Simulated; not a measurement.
Computed with DFT PBE, scalar-relativistic, plane waves, PAW. Settings: cutoff 420 eV, Γ-centred meshes spaced at most about 0.3 Å⁻¹ (2π included), Gaussian smearing. No spin polarisation.

These are static total energies at zero pressure.

Compare these two cells of BeSn₂S₃, each relaxed at this level.

A.

```xyz
6
Lattice="9.0282 -1.8200 0.0000 9.0282 1.8200 0.0000 -0.9963 0.0000 5.1704" Properties=species:S:1:pos:R:3 pbc="T T T"
Be   -0.0653    0.0000    2.7706
Sn   11.3907    0.0000    1.1114
Sn    5.4304    0.0000    3.1820
S     8.0394    0.0000    2.5686
S     1.9532    0.0000    2.9553
S    14.0031    0.0000    1.3797
```

B.

```xyz
6
Lattice="5.1571 0.0000 0.0000 0.0000 3.5972 0.0000 -0.8460 0.0000 8.5870" Properties=species:S:1:pos:R:3 pbc="T T T"
Be    2.0831    1.7986    1.3328
Sn    1.9884    1.7986    4.9333
Sn    4.1984    0.0000    8.1030
S     0.9441    1.7986    7.8795
S     2.0804    0.0000    2.2907
S     3.7948    0.0000    5.5152
```

**Question.** Which is lower in energy, and by how much?

**Answer.** A is lower, by 47 meV/atom. A has space group Cm (No. 8), 28.3 Å³/atom and a gap of 1.06 eV on its mesh; B has space group Pm (No. 6), 26.5 Å³/atom and a gap of 0.59 eV. Counting S atoms around Be and Sn (those within 1.25 times the shortest such distance or 1.15 times the sum of covalent radii, 1.27 where that leaves under three; a plus sign parts nearer from farther groups; a slash parts the counts of unlike sites), A has Be 3, Sn 3 and B has Be 3, Sn 3/2+3. Both come from invented guesses.

Weakly bound directions are ill-defined at this level, which has no dispersion term (Cm, Pm), and this can change margins and order among such cells. Kohn–Sham gaps at this level usually fall short of measured ones. Cells relaxed within their symmetry can be saddle points.
